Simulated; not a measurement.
# What DFT gives for CuTe

```yaml
crystal:
  lattice:
    - [6.71487, 0.00000, 0.00000]
    - [0.08785, -4.94303, 0.00000]
    - [0.00000, 0.00000, 14.34156]
  atoms:
    - { symbol: Cu, position: [0.44872, 0.79087, 0.14094] }
    - { symbol: Cu, position: [0.54089, 0.29492, 0.14693] }
    - { symbol: Te, position: [0.22229, 0.16198, 0.03248] }
    - { symbol: Te, position: [0.77337, 0.68365, 0.04143] }
```

Level: r2SCAN, collinear spin; 500 eV; 3×4×1 Γ-centred mesh; gaussian occupations (width 0.1245 eV); the program, fixed geometry.

No atom carries over 0.3 μB, and the net moment is 0.53 μB a cell; the state need not be the lowest.

**Question.** Where is the largest force?

**Answer.** The largest is on Te3: 1.95 eV/Å, components (0.95, 0.31, 1.68). It makes 32° with the line to a nearest neighbour, Cu2 at 2.78 Å, pointing towards it.

**Question.** Metal or insulator?

**Answer.** It is a metal, with about 3.5 states/eV a cell as the mean within 0.25 eV of the Fermi level, mostly Te p (82 %) and Cu d (14 %).

**Question.** What do density and ELF say about some of the short contacts?

**Answer.** Cu–Cu at 2.52 Å: least valence density 0.27 e/Å³ and ELF 0.24 there. Cu–Te at 2.65 Å: least valence density 0.35 e/Å³ and ELF 0.38 there. These are pseudo-fields; inside the PAW spheres they differ from the all-electron ones.

**Question.** Give the Bader charges.

**Answer.** Bader charges in e: Cu +0.21, Te -0.21. In the mean Cu gives up most and Te takes most.

Origin: a slab in vacuum, so it need not be a known compound. Caveats: the exchange-correlation potential is rough where the density is thin; the k mesh is coarse if the cell is a metal; atoms or cell far from equilibrium; stress is the mean over slab and vacuum.

The run behind this (4 atoms in its input) needed 2 min of wall time on one thread (processor not recorded). The program was a development build.
